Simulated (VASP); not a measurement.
## Pd (an interface model): single point with PBEsol

Pd (an interface model):

```
Pd
1.0
     2.73817    0.00000    0.00000
    -1.36909    2.37133    0.00000
     0.00000    0.00000   26.88412
Pd
12
Direct
  0.00000 0.00000 0.00000
  0.33333 0.66667 0.08364
  0.66667 0.33333 0.16679
  0.00000 0.00000 0.25000
  0.33333 0.66667 0.33321
  0.66667 0.33333 0.41636
  0.00000 0.00000 0.50000
  0.66667 0.33333 0.58364
  0.33333 0.66667 0.66679
  0.00000 0.00000 0.75000
  0.66667 0.33333 0.83321
  0.33333 0.66667 0.91636
```

The cell was built by a generator and needn't be a form met in nature.

```
Program                : VASP 6.6.1
Task                   : single point
Functional             : PBEsol
Potentials or basis    : VASP PAW PBE potentials, release 64 (Pd)
Cutoff                 : 520 eV
k mesh                 : 19 × 19 × 3
Occupations            : methfessel-paxton, width 0.1 eV
Spin                   : no spin polarisation
Dipole correction      : no
Further INCAR settings : ALGO = Normal; EDIFF = 1e-07
```

* Pressure: -0.2 GPa
* Largest force: 0.008 eV/Å
* Band gap on the k mesh: none (metal or under the smearing width)

Forces in eV/Å, atoms in the order of the input:
```
Pd   0.000  0.000  0.000
Pd   0.000  0.000  0.000
Pd   0.000  0.000  0.008
Pd   0.000  0.000  0.000
Pd   0.000  0.000 -0.008
Pd   0.000  0.000  0.000
Pd   0.000  0.000  0.000
Pd   0.000  0.000  0.000
Pd   0.000  0.000  0.008
Pd   0.000  0.000  0.000
Pd   0.000  0.000 -0.008
Pd   0.000  0.000  0.000
```

Stress tensor (GPa, compression positive):
```
-0.34  0.00  0.00
 0.00 -0.34  0.00
 0.00  0.00  0.01
```

Levels at points of the mesh, in eV from the Fermi level:
```tsv
k point	band 57	band 58	band 59	band 60	band 61	band 62	band 63	band 64
(0.00, 0.00, 0.00)	-1.10	-0.95	-0.95	-0.65	-0.65	-0.54	-0.54	-0.25
```

It took 4.9 min on 4 MPI ranks on Intel(R) Xeon(R) 6975P-C (Granite Rapids), with other jobs on the host, peak memory 0.72 GiB a rank.

Caveat: the PAW data sets were made with another functional, which shifts forces and pressure a little.
